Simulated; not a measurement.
input.yaml

```yaml
crystal:
  lattice:
    - [0.0, 2.518442776, 2.518442776]
    - [2.518442776, 0.0, 2.518442776]
    - [2.518442776, 2.518442776, 0.0]
  atoms:
    - { symbol: Be, position: [0.125, 0.125, 0.125] }
    - { symbol: Be, position: [0.875, 0.875, 0.875] }
hamiltonian:
  xc: blyp
  pseudopotentials:
    kind: paw
    paw:
      Be: "pseudopotentials/Be.paw"
basis:
  ecutwfc: 420
  fft_grid_basis: typed
kpoints:
  mp_grid: { grid: [12, 12, 12], shift: [0, 0, 0] }
magnetization:
  spin_polarized: false
scf:
  occupations: { method: fermi_dirac, width: 0.1 }
  lower_state_search: "off"
output:
  stress: true
```

Output

```
Engine: dft, aarch64-unknown-linux-gnu
Pseudopotentials: kind: paw
Pseudopotential: Be, paw, valence charge 2, recommended cutoff 420 eV (normal) 
Functional definition: BLYP
  parameter beta = 0.0042
  parameter a = 0.04918
  parameter b = 0.132
  parameter c = 0.2533
  parameter d = 0.349
  exchange = b88_x(beta = beta)
  correlation = lyp_c(a = a, b = b, c = c, d = d)
Crystal: 2 atoms, lattice volume = 31.947 Å³
Basis set: ecut = 420 eV, 609 PW (Γ), exchange–correlation on 48×48×48 points (8 copies of the dense FFT grid, shifted against one another)
Bands: 6, of which v1, the nominal top of the filled ones, is band 2 counted from 1 (1 counted from 0)
Symmetry: 48 space group operations
Space group: Fd-3m (ITA 227), of the structure as read, at distance tolerance 3.2e-5 Å
k-points: 72 of 1728
Non-local potential: Be, projectors of the file, l = 0: 2, l = 1: 2, l = 2: 1
PAW form: soft (Blöchl's): semilocal exchange-correlation on the pseudo side does not see the compensation charge
PAW frozen core: Be, regenerated for the run's functional, and the local potential with it (the file was generated under x = pbe(κ = 0.804, μ = 0.2195149727645171), c = pbe(β = 0.06672455060314922))
PAW one-centre angular grid: Be, 110 points (default); XC on 64 Gauss nodes
Initial density: superposition of atomic densities (neutral atoms: chi_scale 0, normalization atom), corrected by the library's trained network
Initial wavefunctions: pseudopotential atomic-orbital guess
Functional: x = b88, c = lyp
SCF iter   1: F=—  HF=-182.958083 eV  |F-HF|=—  |Δ(HF+E_count)|=         —  Δρ=6.52e-3  dr2=2.09e-2  ethr=1.77e-3  ⟨swp⟩=5.4  Hψ=3960  notcnv=0
SCF iter   2: F=—  HF=-182.953352 eV  |F-HF|=—  |Δ(HF+E_count)|=   4.73e-3  Δρ=2.86e-3  dr2=3.84e-3  ethr=5.22e-4  ⟨swp⟩=1.0  Hψ=1008  notcnv=0
SCF iter   3: F=—  HF=-182.952513 eV  |F-HF|=—  |Δ(HF+E_count)|=   8.40e-4  Δρ=1.32e-4  dr2=2.65e-6  ethr=9.61e-5  ⟨swp⟩=2.0  Hψ=567  notcnv=0
SCF iter   4: F=—  HF=-182.952524 eV  |F-HF|=—  |Δ(HF+E_count)|=   1.17e-5  Δρ=1.96e-5  dr2=5.93e-8  ethr=6.62e-8  ⟨swp⟩=2.0  Hψ=597  notcnv=0
iter 5 did not close the SCF: its close was put off for the readings that it lacked (scf_convergence_deferred on its scf_iter line)
SCF iter   5: F=-182.952525 eV  HF=-182.952525 eV  |F-HF|=3.95e-10  |Δ(HF+E_count)|=   2.86e-7  Δρ=6.31e-7  dr2=9.50e-11  ethr=1.48e-9  ⟨swp⟩=2.0  Hψ=583  notcnv=0
SCF iter   6: F=-182.952525 eV  HF=-182.952525 eV  |F-HF|=1.96e-12  |Δ(HF+E_count)|=  4.24e-10  Δρ=4.64e-8  dr2=3.62e-13  ethr=2.37e-12  ⟨swp⟩=1.0  Hψ=1242  notcnv=0
SCF 1 converged in 6 iterations: F = -182.952525 eV  dr2 = 3.62e-13
SCF converged after 6 iterations
Free energy (F): -182.952525 eV
Harris-Foulkes:  -182.952525 eV  (|F-HF|=1.96e-12)
Internal energy: -182.917401 eV  (E = F + TS)
E sigma→0 (E₀):  -182.934963 eV
Entropy (-TS):   -0.035124 eV (-17.562 meV/atom)
Fermi energy:    2.307565 eV
--- Per-component energies (eV) ---
  E_band       = -1.364515
  E_kinetic    = 31.419503
  E_local      = -12.186482  (includes V_loc(G=0)·N_el)
  E_nonlocal   = 12.182676
  E_hartree    = 2.061480
  E_xc         = -33.434652
  E_vxc        = -33.479789  (∫ρ·V_xc dr)
  E_paw        = -121.359819  (= ΣΔE_a)
  E_vpaw       = -3.423381  (= ΣTr[D̂ρ^β])
  E_aug_tail   = -0.000001  (compensation charges beyond the density's cutoff)
  E_ewald      = -61.599956
  E_core_change = -0.000150  (= ΣΔE_core)
  E_smearing   = -0.035124  (= −TS)
  E_closure    = 0.000000  (closes the sum)
  Σ components = -182.952525   (vs F -182.952525, Δ=0.00e0)
--- Stress (GPa, compression-positive) ---
       -1.404704       0.000000       0.000000
        0.000000      -1.404704      -0.000000
       -0.000000       0.000000      -1.404704
  P = ⅓ Tr σ = -1.4047 GPa (-14.047 kbar)
```

Run time: the BLYP equation of state behind this (2 atoms in its input) took 0.62 s of wall time on 2 threads (processor not recorded). The program was a development build.
